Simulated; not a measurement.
Free-standing sheet of LaSeI, relaxed with PBE+D3(BJ):

```yaml
crystal:
  lattice:
    - [4.30531, 0.00000, 0.00000]
    - [-2.15266, 3.72851, 0.00000]
    - [0.00000, 0.00000, 32.00000]
  periodic: [true, true, false]
  atoms:
    - { symbol: La, position: [0.00000, 0.00000, 0.50805] }
    - { symbol: Se, position: [0.33333, 0.66667, 0.55466] }
    - { symbol: I, position: [0.33333, 0.66667, 0.43729] }
```

All runs: unnamed code, plane waves and PAW. First level: PBE+D3(BJ), scalar-relativistic. Cutoff 420 eV; k points 9×9×1 on the computed 3-atom cell (Γ-centred); Gaussian smearing, width 0.02 eV; no spin polarisation. No periodic images along c.

* Band gap on the sampled k points: 2.40 eV
* Least direct gap: 2.40 eV (nearly direct)
* Ionisation potential from the Kohn-Sham band edge: 6.90 eV (top face), 6.27 eV (bottom face)
* Electron affinity from the Kohn-Sham band edge: 4.50 eV (top face), 3.87 eV (bottom face)

**Question.** What does PBE+D3(BJ) with spin-orbit coupling give at the same atoms (9×9×1 mesh, 420 eV)?

**Answer.** Band gap on the sampled k points 2.33 eV; least direct gap 2.33 eV (the gap is direct); ionisation potential from the Kohn-Sham band edge 6.84 eV (top face), 6.19 eV (bottom face); electron affinity from the Kohn-Sham band edge 4.51 eV (top face), 3.86 eV (bottom face).

Empty f levels come out too low without a Hubbard U and can form the conduction band's edge or flat bands above it. The sheet is a generated trial structure of the 1H type, which may not exist.

Spin-orbit coupling narrows the gap by 0.07 eV: against the vacuum the valence top moves by +0.05 eV and the conduction bottom by -0.01 eV.

Wall time of the runs with 3 atoms in the input: PBE+D3(BJ) single point, 71 s; PBE+D3(BJ) single point with spin-orbit coupling, 3.3 min. They ran on 2 threads of AMD EPYC 7R43 (Zen 3). Launch command: `dft run input.yaml --threads 2 --pin off --max-ram 4096MiB --backend cpu --events-out ev --progress --plain --runs-dir out`. The times give a sense of scale, and aren't a controlled comparison. The hosts were shared, so the times are rough. The program was a development build.
